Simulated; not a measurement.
HRuS4: reading a single point

```xyz
6
Lattice="-0.0235 3.1258 0.0024 3.5527 -1.5856 4.9605 2.7718 -0.0241 -4.9900" Properties=species:S:1:pos:R:3 pbc="T T T"
Ru    0.1172    0.2758   -0.0470
S     2.6286    0.0506    3.6640
S     3.6686    1.5222   -3.4887
S     2.1028    0.0096   -1.3010
S     4.5062    1.7566    1.1938
H     3.7972    1.5060   -0.7306
```

Method: r2SCAN, spin-orbit coupling; PAW, plane waves to 500 eV, 6×3×4 (shifted by 0.5, 0, 0.5 steps) mesh, fermi-dirac occupations (width 0.1 eV), atoms fixed.

Magnetic state (reached from a saved solution, and it need not be the lowest): Ru1 along (0.49, 0.00, -0.87).

(1) Give the spin moments.

(2) Is the cell too large or too small?

(3) Where is the largest force?

(4) Is there a gap?

Origin: a cell with a point defect, so it need not be a known compound. Caveats: the k mesh is coarse if the cell is a metal; atoms or cell far from equilibrium.

Results:

(1) Ru1 0.49 μB of spin moment in small spheres round the atoms, which read low; net size 0.82 μB a cell.

(2) The pressure is 3.1 GPa (compression positive), so with the atoms held at these fractions the cell would first expand; the forces are large, so a full relaxation may end otherwise. The principal stresses 1.2, 2.9, 5.1 GPa differ, so its shape would change too.

(3) The largest is on Ru1: 3.27 eV/Å, components (2.13, -2.46, 0.33). It makes 150° with the line to a nearest neighbour, S2 at 2.12 Å, pointing away from it.

(4) It is a metal, with about 4.1 states/eV a cell as the mean within 0.25 eV of the Fermi level, mostly S p (69 %) and Ru d (24 %).

Time and hardware: the run behind this (6 atoms in its input) took 2.1 min of wall time on 2 threads (processor not recorded). The program was a development build.
